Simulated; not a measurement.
This trial cell of Be₃Te₄ was written down by chemical analogy (I-42m, No. 121). Its size is a guess.

Space group I-42m (No. 121). a = 5.340 Å, b = 5.340 Å, c = 10.700 Å, α = 90.00°, β = 90.00°, γ = 90.00°
| atom | site | symmetry | x | y | z |
| --- | --- | --- | --- | --- | --- |
| Be | 4d | -4.. | 0.5000 | 0.0000 | 0.2500 |
| Be | 2b | -42m | 0.5000 | 0.5000 | 0.0000 |
| Te | 8i | ..m | 0.7500 | 0.2500 | 0.1250 |

Level of theory: DFT PBE, scalar-relativistic, plane waves, PAW. Cutoff 420 eV, Gaussian smearing, Γ-centred meshes. Cell and atoms relax first on a coarse mesh, the cell is then made exact in the group found at 0.06 to 0.08 Å, and last on a converged mesh; the steps can't lower the symmetry of their start. No spin polarisation.

A guess keeps its type if space group and coordination stay and the shape of the cell changes little (axis ratios within about 15 %, angles within 6°); the volume may change.

Task: Will the relaxed cell still be of the starting type?

Result: It keeps its type. The symmetry stays I-42m (No. 121). The volume per atom grows by 13.4 %, from 21.8 to 24.7 Å³. The shortest distance goes from 2.31 Å (Be–Te) to 2.41 Å (Be–Te). The ratio c/a of the conventional cell changes by a factor of 1.10. Counting neighbours within 15 % of an atom's shortest distance, the start has Be 4, Te 3 and the end Be 4, Te 3.

Formation energies are uncorrected and refer to the elements' standard structures at the same level.

Task: At what energy does it end?

Result: −0.14 eV/atom.

The last run used an 8×8×8 mesh for its 7-atom cell and Gaussian smearing of 0.10 eV. Spin–orbit coupling, which can matter for Te, is left out. The reference form of Te is held partly by dispersion forces, which this level lacks. A later test with randomly moved atoms came back to the same energy, though modes that don't fit the test's cell weren't probed. Another cell of the same search, in Pmm2, lies 62 meV/atom lower, so this cell isn't the stable form at this level.

Cost: 3 of the runs behind this (PBE cell relaxation; inputs of 7 to 14 atoms) took 33 s to 4.6 min of wall time each, on 1 to 4 threads of AMD EPYC 7R43 (Zen 3). Launch command of the longest: `dft run input.yaml --threads 1 --pin off --max-ram 2560MiB --backend cpu --events-out ev --progress --plain --runs-dir out`. The hosts were shared, so the times are rough. The program was a development build.
